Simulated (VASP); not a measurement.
# BrCl: screened Coulomb integrals of an active space by constrained RPA: how much room the molecule needs

BrCl, molecule in box, 2 atoms in the cell. PBE, constrained RPA for the effective Coulomb interaction; PAW potentials Cl_GW, Br_GW (PBE set).

| Room added around the molecule (Å) | Empty bands asked for | Screened Coulomb integral, mean over all pairs of target states (eV) | Bare Coulomb integral, mean over all pairs (eV) | Time (s) |
|---|---|---|---|---|
| 5 | 53 | 6.65 | 9.99 | 7.8 |
| 7 | 134 | 7.51 | 9.55 | 15 |
| 9 | 271 | 7.65 | 9.41 | 39 |
| 11 | 478 | 7.69 | 9.35 | 124 |

Limits: bands 6 and 7 have equal energies, and equal levels are mixed arbitrarily, so single integrals with them aren't fixed.

## Input of the first row

INCAR.step1:
```
  ENCUT = 350
  PREC = Accurate
  ISMEAR = -1
  SIGMA = 0.02
  LASPH = T
  EDIFF = 1E-7
  GGA = PE
  ALGO = Normal
  NELM = 150
  LWAVE = T
  LCHARG = F
```

INCAR.step2, as INCAR.step1 but for:
```
- NELM = 150
+ NELM = 40
+ NELMIN = 12
+ NBANDS = 60
+ LOPTICS = T
```

INCAR.step3:
```
  ENCUT = 350
  PREC = Accurate
  ISMEAR = -1
  SIGMA = 0.02
  LASPH = T
  GGA = PE
  ALGO = CRPA
  NBANDS = 64
  ENCUTGW = 80
  PRECFOCK = Fast
  LOCALIZED_BASIS = BLOCH
  LWAVE = F
  LCHARG = F
  NCRPA_BANDS = 6 7 8
  NTARGET_STATES = 6 7 8
```

KPOINTS:
```
k-points
0
Gamma
  1 1 1
```

POSCAR:
```
BrCl
1.0
    5.0000000000      0.0000000000      0.0000000000
    0.0000000000      5.0000000000      0.0000000000
    0.0000000000      0.0000000000      7.1400000000
Cl Br
1 1
Direct
    0.5000000000      0.5000000000      0.3504156100
    0.5000000000      0.5000000000      0.6495843900
```

Commands (each step's output is kept before the next begins):
```
cat potpaw_PBE.64/Cl_GW/POTCAR potpaw_PBE.64/Br_GW/POTCAR > POTCAR
cp INCAR.step1 INCAR
mpirun -np 8 vasp_std > vasp.out
cp INCAR.step2 INCAR
mpirun -np 8 vasp_std > vasp.out
cp INCAR.step3 INCAR
mpirun -np 8 vasp_std > vasp.out
```

VASP 6.6.1 took 7.8 s on 8 cores (Intel Xeon Platinum 8488C (Sapphire Rapids)), a shared host.
